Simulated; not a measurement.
Free-standing sheet of SiO2 (a trial structure of the 1H type), relaxed with PBE+D3(BJ):

```
Si O
1.0
     2.61499    0.00000    0.00000
    -1.30749    2.26464    0.00000
     0.00000    0.00000   32.00000
Si O
1 2
Cartesian
  0.0000 0.0000 16.0000
  0.0000 1.5098 17.0865
  0.0000 1.5098 14.9135
```

Computed with DFT PBE+D3(BJ), scalar-relativistic, plane waves, PAW. Settings: cutoff 420 eV, Γ-centred mesh 12×12×1 on the computed 3-atom cell, Gaussian smearing of 0.02 eV; no spin polarisation. No periodic images along c.

- Band gap on the sampled k points: 3.41 eV
- Least direct gap: 4.04 eV
- Ionisation potential from the Kohn-Sham band edge: 8.73 eV
- Electron affinity from the Kohn-Sham band edge: 5.32 eV

Problem. What does HSE06+D3(BJ) give at the same atoms (12×12×1 mesh, 420 eV)?

Solution. Band gap on the sampled k points 5.21 eV; least direct gap 5.61 eV; ionisation potential from the Kohn-Sham band edge 10.12 eV; electron affinity from the Kohn-Sham band edge 4.91 eV.

Problem. What does r2SCAN give at the same atoms (12×12×1 mesh, 500 eV)?

Solution. Band gap on the sampled k points 4.15 eV; least direct gap 4.74 eV; ionisation potential from the Kohn-Sham band edge 9.20 eV; electron affinity from the Kohn-Sham band edge 5.05 eV.

Problem. What does PBE+D3(BJ) with spin-orbit coupling give at the same atoms (12×12×1 mesh, 420 eV)?

Solution. Band gap on the sampled k points 3.41 eV; least direct gap 4.02 eV; ionisation potential from the Kohn-Sham band edge 8.73 eV; electron affinity from the Kohn-Sham band edge 5.32 eV.

Cost: 4 runs of about 17 core-minutes in all, on AMD EPYC 7R43 (Zen 3), Arm Neoverse N1 (shared hosts).